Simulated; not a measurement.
## Calculated with an electronic-structure code: Pt$_{2}$Rh, single run

input.yaml:

```yaml
crystal:
  lattice:
    - [5.200993, 0.0, 0.0]
    - [0.0, 5.200993, 0.0]
    - [0.0, 0.0, 3.646502]
  atoms:
    - { symbol: Rh, position: [0.0, 0.0, 0.0] }
    - { symbol: Rh, position: [0.5, 0.5, 0.5] }
    - { symbol: Pt, position: [0.3077, 0.3077, 0.0] }
    - { symbol: Pt, position: [0.1923, 0.8077, 0.5] }
    - { symbol: Pt, position: [0.6923, 0.6923, 0.0] }
    - { symbol: Pt, position: [0.8077, 0.1923, 0.5] }
  symmetry: { tolerance: 0.0003 }
kpoints:
  mp_grid: { grid: [4, 4, 5], shift: [0, 0, 0] }
magnetization:
  spin_polarized: false
scf:
  occupations: { method: fermi_dirac }
  max_iter: 50
hamiltonian:
  pseudopotentials: { kind: paw }
  xc: pbe
basis:
  ecutwfc: 420
output:
  forces: true
  stress: true
  eigenvalues: true
total_charge: -4
```

Run with:

```bash
dft run input.yaml --threads 1 --pin off --max-ram 2560MiB --backend cpu --events-out ev --progress --plain --runs-dir out
```

Origin of the cell: a known structure type with other elements, at an estimated volume, so it need not be a known compound.

The smearing width isn't typed, so it takes its default of 0.1 eV.

Output (shortened):

```
Pseudopotentials: kind: paw
Pseudopotential: Rh, paw, valence charge 17, recommended cutoff 420 eV (normal), Rh.paw
Pseudopotential: Pt, paw, valence charge 18, recommended cutoff 420 eV (normal), Pt.paw
Functional definition: PBE
  exchange = pbe_x(kappa = kappa, mu = beta*pi^2/3)
  correlation = pbe_c(beta = beta)
Crystal: 6 atoms, lattice volume = 98.639 Å³
Basis set: ecut = 420 eV, 1917 PW (Γ), exchange–correlation on 72×72×50 points (8 copies of the dense FFT grid, shifted against one another)
Bands: 66, of which v1, the nominal top of the filled ones, is band 55 counted from 1 (54 counted from 0)
Symmetry: 16 space group operations
Space group: P42/mnm (ITA 136), of the structure as read, at distance tolerance 1.4e-3 Å
k-points: 18 of 80
[… 4 lines left out …]
Initial density: superposition of atomic densities (neutral atoms scaled as one to the charged cell's electrons: chi_scale 0, normalization atom), corrected by the library's trained network
Functional: x = pbe(κ = 0.804, μ = 0.219515), c = pbe(β = 0.066725)
SCF iter   1: F=—  HF=-62814.218579 eV  Δρ=1.72e-1  dr2=3.35e1  defer=24
SCF iter   2: F=—  HF=-62806.751693 eV  Δρ=7.26e-2  dr2=7.54e0  defer=35
SCF iter   3: F=—  HF=-62805.153820 eV  Δρ=1.53e-2  dr2=3.65e-1  defer=35
SCF iter   4: F=—  HF=-62805.096747 eV  Δρ=4.30e-3  dr2=3.78e-2  defer=50
SCF iter   5: F=—  HF=-62805.092509 eV  Δρ=1.36e-3  dr2=2.36e-3  defer=50
SCF iter   6: F=—  HF=-62805.092295 eV  Δρ=3.44e-4  dr2=1.35e-4  defer=50
SCF iter   7: F=—  HF=-62805.092314 eV  Δρ=1.20e-4  dr2=1.56e-5  defer=50
SCF iter   8: F=—  HF=-62805.092287 eV  Δρ=2.79e-5  dr2=7.48e-7  defer=50
SCF iter   9: F=-62805.092287 eV  HF=-62805.092287 eV  Δρ=8.46e-6  dr2=5.02e-8
SCF 1 converged in 9 iterations: F = -62805.092287 eV  dr2 = 5.02e-8
SCF converged after 9 iterations
Free energy (F): -62805.092287 eV
Harris-Foulkes:  -62805.092287 eV  (|F-HF|=8.88e-10)
Internal energy: -62804.905507 eV  (E = F + TS)
E sigma→0 (E₀):  -62804.998897 eV
Entropy (-TS):   -0.186780 eV (-31.130 meV/atom)
[… 19 lines left out …]
  atom   2  Rh     0.000000     0.000000     0.000000
  atom   3  Pt    -0.377211    -0.377211     0.000000
  atom   4  Pt     0.377211    -0.377211     0.000000
  atom   5  Pt     0.377211     0.377211     0.000000
  atom   6  Pt    -0.377211     0.377211     0.000000
  max |Σ_I F_I| component: 0.00e0 eV/Å
--- Stress (GPa, compression-positive) ---
       65.548219       0.000000       0.000000
        0.000000      65.548219       0.000000
        0.000000       0.000000      86.326601
  P = ⅓ Tr σ = 72.4743 GPa (724.743 kbar)
```

Question: Why shouldn't this run be trusted?

Answer: It holds a charge that the system can't hold: `total_charge` typed as -4. Self-consistency was reached. Its numbers aren't properties of the system.

The run took 8.1 s on 1 thread of Arm Neoverse V1, on a shared host, peak memory 0.39 GiB, from the program's own first density.
